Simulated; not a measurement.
## CsBr (rocksalt): gap against strain (isotropic on every length)

CsBr (rocksalt), relaxed with r2SCAN, then strained (isotropic on every length; changes of length per length, axes as in the cell below) with the atoms relaxed again within the symmetry that is left. It is cubic, Fm-3m (No. 225); a = 7.314 Å in the conventional setting, 48.91 Å³ an atom. Cs is surrounded by 6 Br at 3.66 Å; Br is surrounded by 6 Cs at 3.66 Å. Simulation only: spin-unpolarised, and no claim that this is the phase found in nature.

```yaml
crystal:
  lattice:
    - [0.00000, 3.65696, 3.65696]
    - [3.65696, 0.00000, 3.65696]
    - [3.65696, 3.65696, 0.00000]
  atoms:
    - { symbol: Cs, position: [0.00000, 0.00000, 0.00000] }
    - { symbol: Br, position: [0.50000, 0.50000, 0.50000] }
```

Gaps are the least over each mesh (PBE 6×6×6, r2SCAN 6×6×6, HSE06 4×4×4 when unstrained) and the special points, which keep their unstrained names; stress is the change from the unstrained cell, compression positive.

```
strain (%)  gap, PBE (eV)  gap, r2SCAN (eV)  gap, HSE06 (eV)  edges, HSE06  mean stress, r2SCAN (GPa)  energy rise, r2SCAN (meV/atom)
     -4.03          4.662             5.225            5.801         X → Γ                      +2.07                            32.8
       0.0          4.349             4.908            5.468             Γ                       0.00                             0.0
      +2.5          4.169             4.728            5.274             Γ                      -0.74                             9.1
     +3.05          4.131             4.692            5.234             Γ                      -0.87                            13.3
```

**Question.** Estimate the row for a strain of +1.0 %.

**Answer.**
```
strain (%)  gap, PBE (eV)  gap, r2SCAN (eV)  gap, HSE06 (eV)  edges, HSE06  mean stress, r2SCAN (GPa)  energy rise, r2SCAN (meV/atom)
      +1.0          4.275             4.834            5.388             Γ                      -0.34                             1.5
```

With HSE06 the edges change from X → Γ (indirect) to Γ (direct) between -4.03 and 0.0 %. With r2SCAN the edges change from X → Γ (indirect) to Γ (direct) between -4.03 and 0.0 %. With PBE the edges change from X → Γ (indirect) to Γ (direct) between -4.03 and 0.0 %.

The runs are scalar-relativistic, without spin-orbit coupling.

The meshes of the hybrids are coarse, so their gaps aren't converged to the digits shown.

Wall times with 2 atoms in the input: PBE single point (5 runs), 0.98 to 8.5 s each; r2SCAN single point (5 runs), 2.6 to 18 s each; HSE06 single point (5 runs), 21 s to 4.7 min each. They ran on 2 to 4 threads (processor not recorded). Launch command of the longest: `dft run input.yaml --threads 2 --pin off --max-ram 2211MiB --backend cpu --events-out ev --progress --plain --runs-dir out`. Each time covers all that its run computed. The program was a development build.
